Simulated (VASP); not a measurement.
Set up this calculation in VASP 6.6.1, as the native input.

| Item | Value |
| --- | --- |
| Task | relaxation of the atoms |
| Functional | PBEsol |
| Potentials or basis | VASP PAW PBE potentials, release 64 (H) |
| Cutoff | 520 eV |
| k mesh | 1 × 1 × 1 |
| Occupations | gaussian, width 0.02 eV |
| Spin | no spin polarisation |
| Further INCAR settings | ALGO = Normal; EDIFF = 1e-07; ISYM = 0; IBRION = 2; EDIFFG = -0.005; NSW = 90 |

The structure of H2 lies in POSCAR:

```
H
1.0
   10.0000000000      0.0000000000      0.0000000000
    0.0000000000     10.5000000000      0.0000000000
    0.0000000000      0.0000000000     11.0000000000
H
2
Direct
    0.5000000000      0.5000000000      0.4663636400
    0.5000000000      0.5000000000      0.5336363600
```

One way to write it, as run:

INCAR

```
PREC     = Accurate       # precision mode
ENCUT    = 520            # plane-wave cutoff, eV
EDIFF    = 1E-7           # SCF threshold, eV
ISMEAR   = 0              # smearing method
SIGMA    = 0.02           # smearing width, eV
LREAL    = False          # projectors in reciprocal space
LASPH    = True           # aspherical terms in the spheres
NELM     = 100            # most SCF steps
ALGO     = Normal         # electronic algorithm
ISIF     = 2              # what is computed and relaxed
LWAVE    = False          # write WAVECAR
LCHARG   = False          # write CHGCAR
GGA      = PS             # functional
IBRION   = 2              # ionic algorithm
NSW      = 90             # ionic steps
EDIFFG   = -0.005         # ionic threshold
ISYM     = 0
```

KPOINTS

```
Automatic mesh
0
Gamma
  1 1 1
```

Potentials or basis: VASP PAW PBE potentials, release 64 (H).

Launch:

```bash
$ cat potpaw_PBE.64/H/POTCAR > POTCAR
$ mpirun -np 1 vasp_std > vasp.out
```

Results of the run:

- Energy gained by relaxing: 2.9 meV/atom
- Ionic steps: 3
- Gap between the frontier levels: 9.98 eV

It took 2.4 min on 1 thread of Intel(R) Xeon(R) Platinum 8488C (Sapphire Rapids) (shared host), peak memory 0.82 GiB.
